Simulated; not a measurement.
## Calculated Ti-47 nuclear quadrupole resonance for Ti2O3 under strain

Cell: a COD entry, relaxed with PBE at fixed cell and then changed (z stretched by 2 %, ions relaxed).

```xyz
10
Lattice="2.5745 1.4864 4.6383 -2.5745 1.4864 4.6383 0.0000 -2.9728 4.6383" Properties=species:S:1:pos:R:3 pbc="T T T"
Ti    0.0000    0.0000   11.7650
Ti    0.0000    0.0000    9.1073
Ti    0.0000    0.0000    2.1499
Ti    0.0000    0.0000    4.8075
O    -0.9696   -1.4864    5.7978
O     1.7721   -0.0965    5.7978
O    -0.8024    1.5829    5.7978
O     0.9696    1.4864    8.1170
O    -1.7721    0.0965    8.1170
O     0.8024   -1.5829    8.1170
```

Sites (sets of like atoms) are named by element and the number of their first atom in this list.

The numbers come from a DFT calculation (PBE, plane waves and PAW, scalar-relativistic, collinear spin, 420 eV cutoff, Γ-centred 9×9×9 k-points, Fermi–Dirac smearing 0.05 eV). Start moments as typed (μB): 1 on each Ti, none on the rest.

Ti-47: I = 5/2, Q = 302.0 mb (year-2017 value). Static lattice, zero field.

Problem. The simulated lines lie at 2.26, 4.52 MHz. What are |C_Q|, η and |V_zz| at Ti?

Solution. For I = 5/2 and η = 0 the lines are 3|C_Q|/20 and twice that; η pulls their ratio below 2. Here |C_Q| = 15.1 MHz, η = 0.00 and |V_zz| = 2.06 × 10²¹ V/m². The calculation gives V_zz negative; the lines don't show the sign. The site has 6 O at 2.03–2.08 Å.

An axis of threefold or higher order runs through Ti, so V_zz lies along it and η is zero.

The run finds no gap above 0.1 eV (a metal, or nearly one), so the gradients can move by 10 % or more with the k-mesh. Semilocal functionals can leave a metal where correlation in the d or f shell opens a gap in the real compound, and that would change the values at and beside Ti. The start moments die out, and the run ends without spin.

The relaxation (4 steps) took 53 s of wall time (3.4 min of CPU time) and 1.2 GiB at its peak, on 4 threads of Intel Xeon Platinum 8259CL CPU @ 2.50GHz (Skylake/Cascade Lake) (x86_64; 16 cores open to the job, memory cap 8.0 GiB, no GPU), a shared host with a load of 0.4 a core.
